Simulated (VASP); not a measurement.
Input of a VASP 6.6.1 run:

File INCAR:

```
SYSTEM = TlBr
  PREC = Accurate
  ENCUT = 520
  EDIFF = 1E-8
  ISMEAR = -1
  SIGMA = 0.05
  LREAL = .False.
  LASPH = .True.
  NELM = 100
  ALGO = Normal
  ISIF = 2
  LWAVE = .False.
  LCHARG = .False.
  GGA = PE
  LEFG = .True.
  NBANDS = 17
```

Contents of KPOINTS:

```
Automatic mesh
0
Gamma
  12 12 12
  0 0 0
```

POSCAR

```
TlBr
1.0
    0.0000000000      3.3416187456      3.3416187456
    3.3416187456      0.0000000000      3.3416187456
    3.3416187456      3.3416187456      0.0000000000
Tl Br
1 1
Direct
    0.0000000000      0.0000000000      0.0000000000
    0.5000000000      0.5000000000      0.5000000000
```

Potentials or basis: VASP PAW PBE potentials, release 64 (Tl_d, Br).

Command:

```sh
$ cat potpaw_PBE.64/Tl_d/POTCAR potpaw_PBE.64/Br/POTCAR > POTCAR
$ mpirun -np 1 vasp_std > vasp.out
```

Question: Estimate the pressure.

Answer: 0.7 GPa.

Question: What does it give for the band gap on the k mesh?

Answer: 2.18 eV, direct.

Electric field gradients, principal values (V/Å²):
```tsv
atom	Vxx	Vyy	Vzz
1 Tl	0.001	0.001	-0.002
2 Br	-0.001	-0.001	0.001
```

Caveat: spin-orbit coupling is left out, which as a rule narrows the gap of such compounds by several tenths of an eV. A k mesh can miss the band edges.

The VASP run behind this (2 atoms in its input) needed 2.1 min of wall time on one MPI rank of AMD EPYC 7R13 (Zen 3). The host was shared with other jobs, which can slow a run.
